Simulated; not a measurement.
MgBr2 (3R-MoS2 type): gap against strain (isotropic on every length)

MgBr2 (3R-MoS2 type), relaxed with r2SCAN+rVV10 in a plane-wave code, then strained (isotropic on every length; changes of length per length, axes as in the cell below) with the atoms relaxed again within the symmetry that is left. Space group R3m (No. 160), trigonal; conventional cell a = 3.723 Å, c = 19.899 Å, 26.54 Å³ an atom. Around Mg lie 6 Br at 2.72 Å; around Br lie 3 Mg at 2.72 Å. The calculation is spin-unpolarised, and the structure need not be a phase that has been made.

```
Mg Br
1.0
     1.86147    1.07472    6.63310
    -1.86147    1.07472    6.63310
     0.00000   -2.14944    6.63310
Mg Br
1 2
Direct
  0.00000 0.00000 0.00000
  0.41688 0.41688 0.41688
  0.24979 0.24979 0.24979
```

Gaps are the least over each mesh (PBE 8×8×8, r2SCAN 8×8×8 when unstrained) and the special points, which keep their unstrained names.

```tsv
strain (%)	gap, PBE (eV)	gap, r2SCAN (eV)	edges, r2SCAN
-2.0	3.576	4.349	T → Γ
0.0	3.502	4.256	T → Γ
+2.83	3.327	4.047	(0, 0.198, -0.208) → Γ
```

Task: Estimate the row for a strain of +5.0 %.

Result:
```tsv
strain (%)	gap, PBE (eV)	gap, r2SCAN (eV)	edges, r2SCAN
+5.0	3.135	3.835	Γ–S₀ (0.73) → Γ
```

Between zero and the nearest strains the slope of the r2SCAN gap against strain is -0.046 eV per percent for negative and -0.074 for positive strain.

The runs are scalar-relativistic, without spin-orbit coupling.

Where an edge lies off the special points, it is a point of the mesh or the k point where a search put PBE's edge or least direct gap, reused for the other functionals, whose own edges may lie a little apart.

Wall times with 3 atoms in the input: PBE single point (4 runs), 5.8 to 6.5 s each; r2SCAN single point (4 runs), 11 to 13 s each. They ran on 2 to 4 threads (processor not recorded). The times give a sense of scale, and aren't a controlled comparison. The program was a development build.
